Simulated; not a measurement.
Method: DFT PBE, scalar-relativistic, plane waves, PAW. Each cell gets a short relaxation within its symmetry: 420 eV, a coarse mesh through Γ, smearing of 0.2 eV, at most 16 steps to 0.08 eV/Å and 0.8 GPa. No spin polarisation. Energies are free energies per atom, good to about 0.1 eV/atom between metallic cells, end volumes are rough, and groups of ends are read at 0.1 Å.

Two unrelaxed guesses for SiP₇:

A.

```xyz
8
Lattice="0.0000 5.5906 5.5984 3.0453 0.0000 5.5984 3.0453 5.5906 0.0000" Properties=species:S:1:pos:R:3 pbc="T T T"
Si    3.0453    5.5906    5.5984
P     3.0453    3.7458    7.8664
P     3.0453    7.4354    3.3305
P     3.0453    3.7458    3.3305
P     3.0453    7.4354    7.8664
P     3.0453    8.9312    5.5984
P     3.0453    2.2500    5.5984
P     0.0000    0.0000    0.0000
```

B.

```xyz
8
Lattice="-2.9010 2.9010 4.6188 2.9010 -2.9010 4.6188 2.9010 2.9010 -4.6188" Properties=species:S:1:pos:R:3 pbc="T T T"
Si    0.0000    0.0000    4.6188
P     1.0031    1.0031    6.2902
P     1.8979    1.8979    1.6714
P     1.0031   -1.0031    2.9474
P    -1.0031    1.0031    2.9474
P     0.0000    2.9010    2.3094
P     2.9010    0.0000    2.3094
P     0.0000    0.0000    0.0000
```

Question: Does the order of the two change on relaxation?

Answer: As given, B is lower by 0.27 eV/atom. Relaxed, A is lower by 0.20 eV/atom, so the order turns round. A goes from Fmmm at 23.8 Å³/atom to Fmmm at 14.8 Å³/atom and gains 0.88 eV/atom. B goes from I-42m at 19.4 Å³/atom to I-42m at 17.3 Å³/atom and gains 0.41 eV/atom. The closest pair in A goes from P–P at 2.18 Å to P–P at 2.43 Å. The closest pair in B goes from Si–P at 2.19 Å to P–P at 2.30 Å. At the end: counting P atoms around Si (those within 1.25 times the shortest such distance or 1.15 times the sum of covalent radii), A has Si 6 and B has Si 4. A and B both hold P–P bonds in all directions.

Of two of the runs behind this (PBE cell relaxation; inputs of 8 atoms), the shorter took 76 s of wall time and the longer 2.7 min, on one thread of Intel Xeon at 2.7 GHz. Launch command: `dft run input.yaml --threads 1 --pin off --max-ram 2560MiB --backend cpu --events-out ev --progress --plain --runs-dir out`. The hosts were shared, and the program was a development build.
